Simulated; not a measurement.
# What a trial cell of SiO2 relaxes into

Computed with an electronic-structure code, DFT PBE+D3(BJ), scalar-relativistic, plane waves, PAW. Cutoff 420 eV, Gaussian smearing, Γ-centred meshes. Cell and atoms relax first on a coarse mesh and then on a converged one. In between, the cell is made exact in the group found at 0.06 Å. The steps can't lower the symmetry of their start. No spin polarisation in the relaxation; trial moments died out in a coarse test.

Recipe of this trial structure of SiO2: close-packed anion layers stacked AB, with sites between them filled layer by layer (P3m1, No. 156) (elements of the layers in order: O O). Its size is a rough estimate.

```cif
data_structure
_symmetry_space_group_name_H-M 'P3m1'
_symmetry_Int_Tables_number 156
_cell_length_a 2.7650
_cell_length_b 2.7650
_cell_length_c 4.5107
_cell_angle_alpha 90.000
_cell_angle_beta 90.000
_cell_angle_gamma 120.000
_cell_volume 29.87
loop_
_atom_site_label
_atom_site_type_symbol
_atom_site_symmetry_multiplicity
_atom_site_Wyckoff_symbol
_atom_site_fract_x
_atom_site_fract_y
_atom_site_fract_z
_atom_site_occupancy
Si1 Si 1 b 0.33333 0.66667 0.12795 1
O1 O 1 a 0.00000 0.00000 0.00000 1
O2 O 1 b 0.33333 0.66667 0.50428 1
```

Energies over the elements count from the elements' standard structures at the same level (O₂ as a molecule), with no fitted energy shifts.

Q: Which structure results?

A: The symmetry goes from P3m1 (No. 156) to P-6m2 (No. 187). The volume per atom shrinks by 6.7 %, from 10.0 to 9.3 Å³. The shortest distance goes from 1.70 Å (Si–O) to 1.64 Å (Si–O). The energy falls by about 0.93 eV/atom (the start's value is from the coarse mesh). The end is written in a standard setting, so origin, axes and order of atoms can differ from the start's. Conventional cell: a = 3.130 Å, c = 3.283 Å. Si has 2 O at 1.64 Å and 3 O at 1.81 Å; O on its first site has 3 Si at 1.81 Å; O on its second site has 2 Si at 1.64 Å.

```cif
data_structure
_symmetry_space_group_name_H-M 'P-6m2'
_symmetry_Int_Tables_number 187
_cell_length_a 3.1300
_cell_length_b 3.1300
_cell_length_c 3.2834
_cell_angle_alpha 90.000
_cell_angle_beta 90.000
_cell_angle_gamma 120.000
_cell_volume 27.86
loop_
_atom_site_label
_atom_site_type_symbol
_atom_site_symmetry_multiplicity
_atom_site_Wyckoff_symbol
_atom_site_fract_x
_atom_site_fract_y
_atom_site_fract_z
_atom_site_occupancy
Si1 Si 1 a 0.00000 0.00000 0.00000 1
O1 O 1 e 0.66667 0.33333 0.00000 1
O2 O 1 b 0.00000 0.00000 0.50000 1
```

Q: How does it come out in energy, and is it a metal?

A: The energy over the elements is −2.222 eV/atom and the gap on the 12×12×8 mesh of the 3-atom cell is 1.77 eV.

The last run used Gaussian smearing of 0.02 eV. Kohn–Sham gaps at this level usually fall short of measured ones. Symmetry constrained the relaxation, so the result can be a saddle point. In all, the 4 runs took 25 s on 1 thread of Intel(R) Xeon(R) Platinum 8488C (Sapphire Rapids), on a shared host. Another cell of SiO2 relaxed alike, in P-3m1, lies 0.31 eV/atom lower, so this cell isn't the stable form at this level.
